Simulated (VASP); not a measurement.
# SnS in VASP: convergence with n empty

Crystal: SnS.

```
CELL_PARAMETERS angstrom
2.28523 -2.75952 0.00000
2.28523 2.75952 0.00000
0.00000 0.00000 3.61376
ATOMIC_POSITIONS crystal
Sn 0.00000 0.00000 0.00000
S 0.50000 0.50000 0.50000
```

The cell was built by a generator and needn't be a form met in nature.

| Item | Value |
| --- | --- |
| Program | VASP 6.6.1 |
| Task | G0W0 quasiparticle levels |
| Functional | PBE |
| Potentials or basis | VASP PAW PBE potentials, release 64 (Sn_d_GW, S_GW) |
| Cutoff | 450 eV |
| k mesh | 3 × 3 × 3 |
| Occupations | gaussian, width 0.01 eV |
| Spin | no spin polarisation |
| GW scheme | G0W0 |
| GW iterations | 1 |
| Cutoff of the response function | 120 |
| Frequency points | 48 |
| Empty bands | 12 |
| Further INCAR settings | ALGO = EVGW0; EDIFF = 1e-08; NBANDS = 22 |

These are the settings of the first run; the series varies n empty, with any setting tied to it.

Hardware: 1 thread of AMD EPYC 7571, with other jobs on the host.

Question: The values tried are 12, 24, 48, 96, 150, 250, loosest first. From which on does the quasiparticle gap at the points computed stay within 0.05 eV of the tightest run that finished?

Answer: From 24 on.

```csv
n empty,quasiparticle gap at the points computed (eV),CPU time (s),peak memory (GiB)
12,1.419,110,0.32
24,1.444,130,0.32
48,1.457,160,0.32
96,1.464,220,0.33
150,1.475,290,0.34
250,1.474,390,0.35
```

The tightest run that finished is the yardstick and may itself not be fully converged.

Caveat, for the tightest run too: the k mesh is coarse (spacing up to 0.59 Å⁻¹), so the values aren't converged; bands, screening cutoff and mesh are small and nothing is extrapolated, so the quasiparticle values aren't converged; spin-orbit coupling is left out, which moves the levels of the heavy elements; an odd mesh through Γ misses points on the zone boundary, where band edges often lie.
